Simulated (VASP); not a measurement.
# TiS2 (P-3m1) in VASP: notebook

One crystal, TiS2, is run at these levels: PBE, r2SCAN; tasks: single point.

Everything below comes from runs of VASP 6.6.1. Logs are shortened: lines on timing, memory, paths and dates and some standing lists are left out, and cuts for length are marked.

### Step 1. The structure

It takes space group P-3m1 (No. 164, trigonal). The conventional cell has a = 3.411 Å, b = 3.411 Å, c = 5.739 Å, α = 90.00°, β = 90.00°, γ = 120.00°. Ti (site symmetry -3m) has 6 S at 2.42 Å as nearest neighbours. S (site symmetry 3m) has 3 Ti at 2.42 Å as nearest neighbours.

The cell was built by a generator and needn't be a form met in nature.

### Step 2. Single point, PBE

File INCAR:

```
SYSTEM = TiS2
PREC = Accurate
ENCUT = 520
EDIFF = 1E-6
ISMEAR = -1
SIGMA = 0.02
LREAL = .FALSE.
LASPH = .TRUE.
NELM = 100
ALGO = Normal
ISIF = 2
LWAVE = .FALSE.
LCHARG = .FALSE.
GGA = PE
NBANDS = 19
```

File KPOINTS:

```
Automatic mesh
0
G
  12 12 4
  0 0 0
```

File POSCAR:

```
TiS2
1.0
    3.4106015401      0.0000000000      0.0000000000
   -1.7053007700      2.9536675759      0.0000000000
    0.0000000000      0.0000000000      5.7387202278
Ti S
1 2
Direct
    0.0000000000      0.0000000000      0.0000000000
    0.3333333333      0.6666666667      0.2449123195
    0.6666666667      0.3333333333      0.7550876805
```

Potentials or basis: VASP PAW PBE potentials, release 64 (Ti_sv, S).

On the command line:

```sh
$ cat potpaw_PBE.64/Ti_sv/POTCAR potpaw_PBE.64/S/POTCAR > POTCAR
$ mpirun -np 1 vasp_std > vasp.out
```

OUTCAR:

```text
SYSTEM = TiS2
   PREC = Accurate
   ENCUT = 520
   EDIFF = 1E-6
   ISMEAR = -1
   LREAL = .FALSE.
   LASPH = .TRUE.
   NELM = 100
   ISIF = 2
   GGA = PE

 ion  position               nearest neighbor table
   1  0.000  0.000  0.000-   2 2.42   3 2.42   2 2.42   3 2.42   3 2.42   2 2.42
   2  0.333  0.667  0.245-   1 2.42   1 2.42   1 2.42
   3  0.667  0.333  0.755-   1 2.42   1 2.42   1 2.42

  LATTYP: Found a hexagonal cell.
 ALAT       =     3.4106015401
 C/A-ratio  =     1.6826123370

  Lattice vectors:

 A1 = (   3.4106015401,   0.0000000000,   0.0000000000)
 A2 = (  -1.7053007700,   2.9536675759,   0.0000000000)
 A3 = (   0.0000000000,   0.0000000000,   5.7387202278)

Analysis of symmetry for initial positions (statically):
=====================================================================
 Subroutine PRICEL returns:
 Original cell was already a primitive cell.

 Routine SETGRP: Setting up the symmetry group for a
 hexagonal supercell.

 Subroutine GETGRP returns: Found 12 space group operations
 (whereof 12 operations were pure point group operations)
 out of a pool of 24 trial point group operations.

The static configuration has the point symmetry D_3d.

Analysis of symmetry for dynamics (positions and initial velocities):
=====================================================================
 Subroutine PRICEL returns:
 Original cell was already a primitive cell.

 Routine SETGRP: Setting up the symmetry group for a
 hexagonal supercell.

 Subroutine GETGRP returns: Found 12 space group operations
 (whereof 12 operations were pure point group operations)
 out of a pool of 24 trial point group operations.

The dynamic configuration has the point symmetry D_3d.

 Subroutine INISYM returns: Found 12 space group operations
 (whereof 12 operations are pure point group operations),
 and found     1 'primitive' translations

----------------------------------------------------------------------------------------

                                     Primitive cell

  volume of cell :      57.8106

  direct lattice vectors                    reciprocal lattice vectors
     3.410601540  0.000000000  0.000000000     0.293203409  0.169281067  0.000000000
    -1.705300770  2.953667576  0.000000000     0.000000000  0.338562135  0.000000000
     0.000000000  0.000000000  5.738720228     0.000000000  0.000000000  0.174254879

  length of vectors
[... 83 lines left out ...]
   NELM   =    100;   NELMIN=  2; NELMDL= -5     # of ELM steps
   EDIFF  = 0.1E-05   stopping-criterion for ELM
   LREAL  =      F    real-space projection
   EDIFFG = 0.1E-04   stopping-criterion for IOM
   NSW    =      0    number of steps for IOM
   IBRION =     -1    ionic relax: 0-MD 1-quasi-New 2-CG
   NFREE  =      0    steps in history (QN), initial steepest desc. (CG)
   ISIF   =      2    stress and relaxation
   ISYM   =      2    0-nonsym 1-usesym 2-fastsym
   POTIM  = 0.5000    time-step for ionic-motion
   TEBEG  =    0.0;   TEEND  =   0.0 temperature during run
   PSTRESS=    0.0 pullay stress
   NELECT =      24.0000    total number of electrons
   NUPDOWN=      -1.0000    fix difference up-down
   EMIN   =  10.00;   EMAX   =-10.00  energy-range for DOS
   EFERMI =   0.00;   METHOD = LEGACY
   ISMEAR =    -1;   SIGMA  =   0.02  broadening in eV -4-tet -1-fermi 0-gaus
   EFERMI_NEDOS =   21; number of points for ismear=-14 and -15
   IALGO  =     38    algorithm
   IMIX   =      4    mixing-type and parameters
     AMIX     =   0.40;   BMIX     =  1.00
     AMIX_MAG =   1.60;   BMIX_MAG =  1.00
  volume/ion in A,a.u.               =      19.27       130.04
  Fermi-wavevector in a.u.,A,eV,Ry     =   1.221263  2.307853 20.292878  1.491484
  Thomas-Fermi vector in A             =   2.356452
   LORBIT       =      0    0 simple, 1 ext, 2 COOP (PROOUT), +10 PAW based schemes
   GGA     = PE    functional components
   LHFCALC =     F    Hartree Fock is set to
   AEXX    =    0.0000 exact exchange contribution
   IVDW    =     0    specifies the selected vdW correction
   LEPSILON=     F    determine dielectric tensor
   LRPA    =     F    only Hartree local field effects (RPA)
 non-spin polarized calculation
  energy-cutoff  :      520.00
  volume of cell :       57.81
 maximum number of plane-waves:      1579
 NGX is ok and might be reduce to    28
   NGX = 13   NGY = 13   NGZ = 21

 number of electron      24.0000002 magnetization

 Free energy of the ion-electron system (eV)
  ---------------------------------------------------
  ext. energy  EPLUGINS =         0.00000000
  ---------------------------------------------------
  free energy    TOTEN  =       -19.93437646 eV

  energy without entropy =      -19.93392130  energy(sigma->0) =      -19.93414888

 E-fermi :   5.3431     XC(G=0): -10.0322

 val. band max:        5.3189924177   @ k =   0.0000   0.0000   0.2500
 cond. band min:       5.3948702860   @ k =   0.4167   0.0000   0.5000
 fundamental gap:      0.0758778682
 Fermi energy:         5.3430734098

 k-point     1 :       0.0000    0.0000    0.0000
  band No.  band energies     occupation
      1     -52.3204      2.00000
      2     -28.5495      2.00000
      3     -28.4996      2.00000
      4     -28.4996      2.00000
      5      -8.4132      2.00000
      6      -6.7468      2.00000
[... 505 lines left out ...]
      6      -6.8733      2.00000
[... 11 lines left out ...]
     18      12.6771      0.00000
     19      13.8706      0.00000

 [... further k-points ...]

------------------------ aborting loop because EDIFF is reached ----------------------------------------

  FORCE on cell =-STRESS in cart. coord.  units (eV):
  Direction    XX          YY          ZZ          XY          YZ          ZX
  --------------------------------------------------------------------------------------
  -------------------------------------------------------------------------------------
  Total        0.3638189      0.3638189      0.9560539      0.0000000      0.0000000     -0.0000000
  in kB       10.0829645     10.0829645     26.4963042      0.0000000      0.0000000     -0.0000000
  external PRESSURE =      15.5540777 kB  Pullay stress =       0.0000000 kB

 VOLUME and BASIS-vectors are now :
 -----------------------------------------------------------------------------
  energy-cutoff  :      520.00
  volume of cell :       57.81
      direct lattice vectors                 reciprocal lattice vectors
     3.410601540  0.000000000  0.000000000     0.293203409  0.169281067  0.000000000
    -1.705300770  2.953667576  0.000000000     0.000000000  0.338562135  0.000000000
     0.000000000  0.000000000  5.738720228     0.000000000  0.000000000  0.174254879

 POSITION                                       TOTAL-FORCE (eV/Angst)
 -----------------------------------------------------------------------------------
      0.00000      0.00000      0.00000        -0.000000      0.000000      0.000000
     -0.00000      1.96911      1.40548         0.000000      0.000000      0.110458
      1.70530      0.98456      4.33324        -0.000000     -0.000000     -0.110458
 -----------------------------------------------------------------------------------
    total drift:                                0.000000      0.000000      0.000000

  FREE ENERGIE OF THE ION-ELECTRON SYSTEM (eV)
  ---------------------------------------------------
  free  energy   TOTEN  =       -19.9343764634 eV

  energy  without entropy=      -19.9339213013  energy(sigma->0) =      -19.93414888
```

Run time: 68 s. Hardware: 1 thread of Intel Xeon Platinum 8488C (Sapphire Rapids), shared host; peak memory 0.22 GiB.

What came out:

```
Free energy            : -19.9344 eV
Pressure               : 1.6 GPa
Largest force          : 0.110 eV/Å
Band gap on the k mesh : none (metal or under the smearing width)
```

Forces on the atoms (eV/Å):
```
Ti   0.000  0.000  0.000
S    0.000  0.000  0.110
S    0.000  0.000 -0.110
```

Caveat: this functional lacks dispersion, which binds the layers, so the pressure and a relaxed spacing across them are unreliable.

### Step 3. Single point, r2SCAN (uniaxial_x strain -5.0%)

File POSCAR:

```
TiS2
1.0
    3.2400714631      0.0000000000      0.0000000000
   -1.6200357315      2.9536675759      0.0000000000
    0.0000000000      0.0000000000      5.7387202278
Ti S
1 2
Direct
    0.0000000000      0.0000000000      0.0000000000
    0.3300860276      0.6601720553      0.2507086149
    0.6699139724      0.3398279447      0.7492913851
```

File INCAR.step1:

```
SYSTEM = TiS2
  PREC = Accurate
  ENCUT = 520
  ISMEAR = -1
  SIGMA = 0.02
  LREAL = .False.
  LASPH = .True.
  NELM = 100
  NBANDS = 19
  GGA = PE
  ALGO = Normal
  EDIFF = 1E-4
  LWAVE = .True.
  LCHARG = .False.
```

File INCAR.step2:

```
SYSTEM = TiS2
  PREC = Accurate
  ENCUT = 520
  EDIFF = 1E-6
  ISMEAR = -1
  SIGMA = 0.02
  LREAL = .False.
  LASPH = .True.
  NELM = 100
  ALGO = Normal
  ISIF = 2
  LWAVE = .False.
  LCHARG = .True.
  METAGGA = R2SCAN
  LMIXTAU = .True.
  LELF = .True.
  LVHAR = .True.
  NBANDS = 19
  ISTART = 1
```

File KPOINTS:

```
regular mesh
0
Gamma
  12 12 4
  0 0 0
```

Potentials or basis: VASP PAW PBE potentials, release 64 (Ti_sv, S).

On the command line:

```sh
$ cat potpaw_PBE.64/Ti_sv/POTCAR potpaw_PBE.64/S/POTCAR > POTCAR
$ cp INCAR.step1 INCAR
$ mpirun -np 1 vasp_std > vasp.out
$ cp INCAR.step2 INCAR
$ mpirun -np 1 vasp_std > vasp.out
```

Run time: 5.8 min. Hardware: 1 thread of Intel Xeon Platinum 8488C (Sapphire Rapids), shared host; peak memory 0.3 GiB.

It converged, with:

| Property | Result |
| --- | --- |
| Free energy | -33.3807 eV |
| Pressure | 4.8 GPa |
| Largest force | 0.043 eV/Å |
| Band gap on the k mesh | none (metal or under the smearing width) |

Forces on the atoms (eV/Å):
```
Ti   0.000  0.000  0.000
S    0.000  0.007 -0.043
S    0.000 -0.007  0.043
```

Stress tensor (GPa, compression positive):
```
 9.76  0.00  0.00
 0.00  2.84 -0.18
 0.00 -0.18  1.66
```

Levels at points of the mesh, in eV from the Fermi level:
```
           k point  band 10  band 11  band 12  band 13  band 14  band 15
(0.00, 0.00, 0.00)    -0.31    -0.08     0.35     0.52     0.82     0.99
(0.50, 0.00, 0.00)    -3.03    -2.84    -1.82     0.26     1.86     2.49
(0.00, 0.50, 0.00)    -3.17    -2.62    -1.27     0.25     1.85     2.33
(0.00, 0.00, 0.50)    -2.71    -0.24     0.16     0.51     0.81     1.72
(0.50, 0.00, 0.50)    -3.17    -1.51    -1.48    -0.01     1.85     2.44
(0.00, 0.50, 0.50)    -2.78    -1.62    -0.95    -0.15     1.84     2.31
```

Caveat: the PAW data sets were made with another functional, which shifts forces and pressure a little.

### Step 4. Single point, PBE (uniaxial_z strain -2.5%)

INCAR is that of step 2.

File KPOINTS:

```
Automatic mesh
0
G
  12 12 4
  0 0 0
```

File POSCAR:

```
TiS2
1.0
    3.4106015401      0.0000000000      0.0000000000
   -1.7053007700      2.9536675759      0.0000000000
    0.0000000000      0.0000000000      5.5952522221
Ti S
1 2
Direct
    0.0000000000      0.0000000000      0.0000000000
    0.3333333333      0.6666666667      0.2502827429
    0.6666666667      0.3333333333      0.7497172571
```

On the command line:

```sh
$ cat potpaw_PBE.64/Ti_sv/POTCAR potpaw_PBE.64/S/POTCAR > POTCAR
$ mpirun -np 1 vasp_std > vasp.out
```

It took 58 s on 1 thread of Intel Xeon Platinum 8488C (Sapphire Rapids), shared host; peak memory 0.21 GiB.

The run converged. Its results:

```
Free energy            : -19.9137 eV
Pressure               : 2.1 GPa
Largest force          : 0.131 eV/Å
Band gap on the k mesh : none (metal or under the smearing width)
```

Forces on the atoms (eV/Å):
```
Ti   0.000  0.000  0.000
S    0.000  0.000  0.131
S    0.000  0.000 -0.131
```

Stress tensor (GPa, compression positive):
```
1.41 0.00 0.00
0.00 1.41 0.00
0.00 0.00 3.62
```

Levels at points of the mesh, in eV from the Fermi level:
```tsv
k point	band 10	band 11	band 12	band 13	band 14	band 15
(0.00, 0.00, 0.00)	0.00	0.00	0.03	0.42	0.42	0.91
(0.50, 0.00, 0.00)	-2.76	-2.74	-1.72	0.19	1.46	1.86
(0.00, 0.00, 0.50)	-2.49	-0.20	-0.20	0.40	0.40	1.51
(0.50, 0.00, 0.50)	-2.85	-1.35	-1.26	-0.08	1.45	1.82
```

### Step 5. Overview

| level | cell | gap on the mesh (eV) | pressure (GPa) | largest force (eV/Å) |
| --- | --- | --- | --- | --- |
| PBE | as given | none | 1.6 | 0.11 |
| r2SCAN | uniaxial_x strain -5.0% | none | 4.8 | 0.04 |
| PBE | uniaxial_z strain -2.5% | none | 2.1 | 0.13 |

Alike in all rows: task single point; potentials or basis VASP PAW PBE potentials, release 64 (Ti_sv, S); no spin polarisation; k mesh 12 × 12 × 4; cutoff (eV) 520; smearing fermi-dirac 0.02 eV.

Caveats: this functional lacks dispersion, which binds the layers, so the pressure and a relaxed spacing across them are unreliable (some runs); the PAW data sets were made with another functional, which shifts forces and pressure a little (some runs).

Absolute energies hang on the potentials; compare differences alone.
